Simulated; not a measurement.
## K$_{2}$Se: all-electron results

```
Se K
1.0
     0.00000    3.86988    3.86988
     3.86988    0.00000    3.86988
     3.86988    3.86988    0.00000
Se K
1 2
Direct
  0.00000 0.00000 0.00000
  0.25000 0.25000 0.25000
  0.75000 0.75000 0.75000
```

Atoms are numbered in the order listed.

The conventional cell has a = 7.740 Å, b = 7.740 Å, c = 7.740 Å, α = 90.00°, β = 90.00°, γ = 90.00°. Se (atom 1) is surrounded by 8 K at 3.35 Å. K (atom 2) has 4 Se at 3.35 Å as nearest neighbours.

The cell was built from the fluorite type and relaxed in the same program, and has space group Fm-3m; it needn't be a known or the stable phase.

Methods: DFT, PBE, all-electron LAPW, scalar-relativistic; DFT, PBE, PAW with the program's default frozen-core files, scalar-relativistic.

For LAPW: a Γ-centred 9×9×9 k mesh, Fermi–Dirac smearing of 0.03 eV, basis error target 1 meV/atom, no spin polarisation. PAW takes a cutoff of 420 eV at this cell. The runs share mesh, smearing and spin set-up. Values come from LAPW unless marked.

```yaml
Bader_charges_from_the_PAW_run: Se1 -1.51, K2 +0.75 e
Löwdin_charges_with_0.13_e_of_the_cell_spilling_out_of_the_atomic_basis_so_their_sizes_and_signs_hang_on_that_basis: Se1 -1.24, K2 0.69 e
Pressure_at_this_cell: 0.04 GPa
Volume_per_atom: 38.64 Å³
```

Question: Smallest direct gap on the path: what does the calculation give?

Answer: 2.21 eV.

Question: Give the computed value. Band gap.

Answer: 2.10 eV, indirect from X (0.5, 0, 0.5) to Γ.

Run times: of two timed runs behind this (inputs of 3 atoms), the shorter took 13 s of wall time and the longer 19 s, on one thread (processor not recorded). The program was a development build.
